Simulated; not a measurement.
The calculation used DFT PBE, scalar-relativistic, plane waves, PAW. All cells share a 420 eV cutoff and Γ-centred k meshes spaced at most about 0.3 Å⁻¹ (2π included). No spin polarisation in the final relaxations.

These are static total energies at zero pressure.

Compare these two cells of AlBAs2, each relaxed at this level.

1.

```
Al B As
1.0
     1.85786    1.07264    6.23933
    -1.85786    1.07264    6.23933
     0.00000   -2.14528    6.23933
Al B As
1 1 2
Direct
  0.49914 0.49914 0.49914
  0.99790 0.99790 0.99790
  0.36638 0.36638 0.36638
  0.88658 0.88658 0.88658
```

2.

```
Al B As
1.0
     3.69727    0.00000    0.00000
    -1.84863    3.20193    0.00000
     0.00000    0.00000    6.28086
Al B As
1 1 2
Direct
  0.66667 0.33333 0.50415
  0.33333 0.66667 0.00666
  0.33333 0.66667 0.34044
  0.66667 0.33333 0.90075
```

Question: Which form is favoured at zero pressure, and by what margin per atom?

Answer: Cell 1 is lower, by 10 meV/atom. Cell 1 has Al and B ordered on zinc blende sites, space group R3m (No. 160), 18.7 Å³/atom and a gap of 0.46 eV on its mesh; cell 2 has Al and B ordered on wurtzite sites, space group P3m1 (No. 156), 18.6 Å³/atom and a gap of 0.29 eV. Counting As atoms around Al and B (those within 1.25 times the shortest such distance or 1.15 times the sum of covalent radii), cell 1 and cell 2 both have Al 4, B 4. Both come from invented guesses. A third cell relaxed alike, in P-4m2, lies 25 meV/atom below the lower of the two.

Kohn–Sham gaps at this level usually fall short of measured ones. Cells relaxed within their symmetry can be saddle points.

Cost: 3 of the runs behind this (PBE cell relaxation; inputs of 4 atoms) took 26 s to 1.8 min of wall time each, on one thread of Intel Xeon Platinum 8259CL (Skylake/Cascade Lake). Launch command: `dft run input.yaml --threads 1 --pin off --max-ram 2560MiB --backend cpu --events-out ev --progress --plain --runs-dir out`. The hosts were shared with other jobs. The program was a development build.
